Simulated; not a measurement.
**ThCr2Si2-type ThRh₂Ge₂**

**The experiment.** The Crystallography Open Database holds a cell as deposited of tetragonal ThRh2Ge2 (space group I4/mmm), temperature not stated (1984): a, c = 4.230, 10.042 Å, 17.97 Å³/atom.

The computed numbers are results of PBE, scalar-relativistic (no spin polarisation) in a plane-wave PAW code at 420 eV, 10×10×10 k-mesh, Gaussian smearing of 0.05 eV; PAW files: the program's generated set soft_2.

```
Th Rh Ge
1.0
    -2.09627    2.09627    5.22903
     2.09627   -2.09627    5.22903
     2.09627    2.09627   -5.22903
Th Rh Ge
1 2 2
Direct
  0.00000 0.00000 0.00000
  0.75000 0.25000 0.50000
  0.25000 0.75000 0.50000
  0.37839 0.37839 0.00000
  0.62161 0.62161 0.00000
```

The start was a prototype's sites filled with these elements; the Crystallography Open Database holds the compound in this structure.

The geometry was relaxed with PBE and stays fixed; the gap of the first row includes a band path, the others are on their meshes. A negative pressure means that the level wants a smaller cell.

```json
{"level": "PBE", "k-mesh": "10×10×10", "gap (eV)": "metal", "P (GPa)": "0.0", "f electrons (Löwdin)": "0.54", "rough cost (core-min)": "–"}
```

Q: One more run on this cell gave a gap of zero (metallic), a pressure of -0.1 GPa. Which level was it?
A. PBE with spin–orbit coupling (10×10×10)
B. r²SCAN (10×10×10, 500 eV)
C. PBEsol (10×10×10)
D. LDA (10×10×10)

A: A.

Q: One more run on this cell gave a gap of zero (metallic), a pressure of -2.6 GPa. Which level was it?
A. LDA (10×10×10)
B. PBE with spin–orbit coupling (10×10×10)
C. PBEsol (10×10×10)
D. r²SCAN (10×10×10, 500 eV)

A: D.

The levels offered and not asked for:
| level | k-mesh | gap (eV) | P (GPa) | f electrons (Löwdin) | rough cost (core-min) |
| --- | --- | --- | --- | --- | --- |
| PBEsol | 10×10×10 | metal | -5.9 | 0.54 | 0.5 |
| LDA | 10×10×10 | metal | -9.2 | 0.55 | 0.5 |

**Reading the ladder.**

To first order a pressure P at this geometry moves the equilibrium volume by ΔV/V ≈ P/B0, with B0 = 148 GPa from PBE's equation of state: r²SCAN −2.55/148.2 = −1.7 %, about 18.1 Å³/atom; PBEsol −5.86/148.2 = −4.0 %, about 17.7 Å³/atom; LDA −9.23/148.2 = −6.2 %, about 17.2 Å³/atom (from 18.38). These are estimates, not relaxations, and those over 6 % overshoot where the cell shrinks, since it stiffens.

The database's cell has 17.97 Å³/atom; among these estimates r²SCAN comes closest.

The pressures rise from LDA over PBEsol to PBE. The gradient terms favour an uneven density and so weaken the binding; PBEsol's are smaller than PBE's, and LDA has none.

**Comparison.** The computed cell (4.193, 10.458 Å, 18.38 Å³/atom) differs from the database's by +2.3 % in volume, about +0.8 % in length. The axes miss by −0.9 %, +4.1 %, so errors cancel in the volume. PBE usually overestimates volumes by a few per cent. Spin–orbit coupling, left out, also moves the volume of such heavy elements' compounds.

Pressures are a third of the stress tensor's trace; costs are rough, on shared cores (Arm Neoverse V1).

The mismatch with experiment is mainly one of shape: the calculated cell is too long along c yet slightly short along a, whereas ordinary PBE underbinding would tend to stretch both axes. One possibility is that the real crystal has some Rh/Ge site exchange, or the related CaBe2Ge2-type order, which would change the bonding between layers; the ordered model used here cannot reveal either. The closer volume estimate from r²SCAN therefore doesn't show that it would correct the axial ratio.

Spin–orbit coupling shifts the pressure by only -0.1 GPa, so it is unlikely to account for the volume error. This fits thorium's chemistry: its 5f states lie largely above the Fermi level, and the f count of 0.54 probably reflects their mixing with Rh d and Ge p states rather than a localised f electron. That count is almost the same in PBE, PBEsol and LDA while the pressure changes strongly, which suggests that the differences in binding do not come from a changed f occupation.
